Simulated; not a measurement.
## Notes on ZnSiAs2

```xyz
8
Lattice="0.0000 5.5576 0.0000 5.5576 0.0000 0.0000 2.7788 2.7788 -5.4644" Properties=species:S:1:pos:R:3 pbc="T T T"
As    4.2460    4.1682   -4.0983
As    1.3894    4.0904   -1.3661
As    6.8691    6.9469   -4.0983
As    4.1682    1.4672   -1.3661
Si    2.7788    2.7788    0.0000
Si    5.5576    2.7788   -2.7322
Zn    0.0000    0.0000    0.0000
Zn    2.7788    5.5576   -2.7322
```

Method: PBE, no spin polarisation; PAW, plane waves to 420 eV, 5×5×5 Γ-centred mesh, gaussian occupations (width 0.1377 eV), atoms fixed.

**Question.** What is the band gap?

**Answer.** The gap is 1.20 eV, direct at the points sampled. A semilocal functional usually gives too small a gap.

**Question.** Is the cell too large or too small?

**Answer.** The pressure is 3.9 GPa (compression positive), so with the atoms held at these fractions the cell would first expand.

**Question.** What is the character of the valence top and the conduction bottom?

**Answer.** Within 0.7 eV of the edges, the states project mainly on As p (84 %) below the gap and on Si p (31 %) and As p (25 %) above it.

**Question.** Which atom feels the largest force, and which way?

**Answer.** The largest is on As2 (and as large on other atoms): 0.16 eV/Å, components (0.00, 0.16, 0.00). It makes 124° with the line to a nearest neighbour, Si6 at 2.35 Å.

**Question.** Which element gives electrons and which takes them?

**Answer.** Bader charges in e: Zn +0.51, Si +1.22, As -0.86. In the mean Si gives up most and As takes most.

Origin: a known structure type with other elements, at an estimated volume, so it need not be a known compound.

Cost: the run behind this (8 atoms in its input) took 93 s of wall time on one thread (processor not recorded). The program was a development build.
